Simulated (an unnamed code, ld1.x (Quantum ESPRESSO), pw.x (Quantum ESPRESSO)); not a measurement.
## Equation-of-state test of one TM potential (Al)

aluminium, norm-conserving Troullier–Martins (Kleinman–Bylander form), made with ld1.x (Quantum ESPRESSO) 7.5 (LDA (PW92), scalar-relativistic). Core [Ne], reference 3s2 3p1. Waves: 3p (bound): rc 2.70 bohr; 3d channel at 0.2 Ry: rc 2.80 bohr; 3s (bound): rc 1.70 bohr. Local part: the s channel. Core correction: none.

Crystal test: bcc Al in pw.x 7.5, no spin, 14³ k-points, Fermi–Dirac smearing 0.01 Ry, cutoffs 40/160 Ry. The reference is all-electron LAPW (unnamed code) with the same functional, mesh and smearing; V0 and B0 come from Birch–Murnaghan fits to the pressures at five volumes. Errors are pseudo minus all-electron; Δ is the rms difference of the E(V) curves that follow from these fits, minima aligned, over ±6 % about the mean V0. Mesh and smearing are coarse, so the numbers serve the comparison and aren't converged zero-temperature values; the lattice is a test structure that the element need not adopt.

All-electron: a0 = 3.191 Å (V0 = 16.24 Å³/atom), B0 = 73.6 GPa.

How far does the potential miss the all-electron equation of state?

mean pressure error (GPa): -1.09; a0 (Å): 3.175; a0 error (%): -0.50; B0 error (%): -0.6; Δ (meV/atom): 3.9. The largest radius (2.80 bohr) exceeds half the bond length (2.61 bohr), so the spheres overlap, which is one possible source of error among others.

```
V (Å³/atom)  P all-electron (GPa)  P pseudo (GPa)
     15.411                  4.35            2.99
     15.816                  2.08            0.88
     16.222                  0.10           -0.97
     16.628                 -1.63           -2.58
     17.033                 -3.14           -3.99
```

At the middle volume, how do free energy and pressure move when the wave cutoff is lowered (ecutrho kept at four times it)?

```tsv
cutoff (Ry)	shift of F (meV/atom)	shift of P (GPa)
18	+41.9	-0.49
24	+17.0	-0.61
32	+1.1	-0.10
```

Input at the middle volume:

```
&control
  calculation='scf', prefix='x', pseudo_dir='./', outdir='./tmp', tstress=.true., disk_io='none'
/
&system
  ibrav=0, nat=1, ntyp=1, ecutwfc=40, ecutrho=160, nbnd=8,
  occupations='smearing', smearing='fd', degauss=0.01
/
&electrons
  conv_thr=1e-09, mixing_beta=0.4, electron_maxstep=70
/
ATOMIC_SPECIES
Al 1.0 Al.UPF
CELL_PARAMETERS angstrom
  -1.59470909 1.59470909 1.59470909
  1.59470909 -1.59470909 1.59470909
  1.59470909 1.59470909 -1.59470909
ATOMIC_POSITIONS crystal
Al 0.0000 0.0000 0.0000
K_POINTS automatic
14 14 14 0 0 0
```

```bash
pw.x < Al.scf.in > Al.scf.out
```

Lines of the output:

```
Message from routine setup:
     using ibrav=0 with symmetry is DISCOURAGED, use correct ibrav instead
     lattice parameter (alat)  =       5.2196  a.u.
     unit-cell volume          =     109.4715 (a.u.)^3
     number of electrons       =         3.00
     number of Kohn-Sham states=            8
     kinetic-energy cutoff     =      40.0000  Ry
     charge density cutoff     =     160.0000  Ry
     scf convergence threshold =      1.0E-09
     Exchange-correlation= PW
     number of k points=   104  Fermi-Dirac smearing, width (Ry)=  0.0100
     iteration #  1     ecut=    40.00 Ry     beta= 0.40
     total energy              =      -4.19554813 Ry
     estimated scf accuracy    <       0.00531562 Ry
     iteration #  2     ecut=    40.00 Ry     beta= 0.40
     total energy              =      -4.19521607 Ry
     estimated scf accuracy    <       0.00176017 Ry
     iteration #  3     ecut=    40.00 Ry     beta= 0.40
     total energy              =      -4.19524038 Ry
     estimated scf accuracy    <       0.00000128 Ry
     iteration #  4     ecut=    40.00 Ry     beta= 0.40
     total energy              =      -4.19524056 Ry
     estimated scf accuracy    <       0.00000021 Ry
     iteration #  5     ecut=    40.00 Ry     beta= 0.40
     the Fermi energy is     7.8736 ev
!    total energy              =      -4.19524057 Ry
     estimated scf accuracy    <          7.5E-11 Ry
     smearing contrib. (-TS)   =      -0.00171336 Ry
     The total energy is F=E-TS. E is the sum of the following terms:
     one-electron contribution =       2.84536952 Ry
     hartree contribution      =       0.00499188 Ry
     xc contribution           =      -1.60960754 Ry
     ewald contribution        =      -5.43428107 Ry
     convergence has been achieved in   5 iterations
          total   stress  (Ry/bohr**3)                   (kbar)     P=       -9.65
     Message from routine punch:
     Nothing written, as per user request (disk_io='none')
```

The run at the middle volume (104 k-points, 5 iterations) took about 4.3 s on one core of a shared host (Intel(R) Xeon(R) Platinum 8375C CPU @ 2.90GHz, 96 threads, 744 GiB, load 44).
